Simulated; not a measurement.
## Structures of Cs3Rh: which is lowest?

Plane-wave DFT with scalar-relativistic PAW potentials, cutoff 420 eV, Γ-centred meshes chosen by cell and gap, Gaussian smearing with energies taken to zero width. Every cell was relaxed (cell and atoms) in a run of its own, within the symmetry of its start. Functional: PBE.

Relaxed structures (starts from databases or built by putting these elements on another compound's sites):
A. Fm-3m, 4 atoms in the computed cell, a = 8.802 Å; sites (symmetry × multiplicity) Cs -43m × 8 + m-3m × 4, Rh m-3m × 4; start: built
B. Pm-3n, 8 atoms in the computed cell, a = 7.052 Å; sites (symmetry × multiplicity) Cs -4m.2 × 6, Rh m-3. × 2; start: built
C. Pm-3m, 4 atoms in the computed cell, a = 5.615 Å; sites (symmetry × multiplicity) Cs 4/mm.m × 3, Rh m-3m × 1; start: built

Rank them by energy. Could pressure change the order?

```tsv
structure	group	E − E(lowest) (meV/atom)	V (Å³/atom)	gap on mesh (eV)
A	Fm-3m	0.0	42.61	0.19
B	Pm-3n	30.0	43.84	0.09
C	Pm-3m	99	44.25	0.00
```

A is lowest, 30 meV/atom under B. The lowest is also the densest of these, so pressure wouldn't bring one of the others in at first order. Other structures may lie lower than all of these, and vibrations aren't counted.

Spin-orbit coupling is left out, which matters for the bands of heavy elements.

Run times: 3 timed runs behind this (PBE cell relaxation; inputs of 4 to 8 atoms) took 17 to 55 s of wall time each, on one thread of Arm Neoverse V2. Launch command: `dft run input.yaml --threads 1 --pin off --max-ram 2560MiB --backend cpu --events-out ev --progress --plain --runs-dir out`. The hosts were shared with other jobs. The program was a development build.
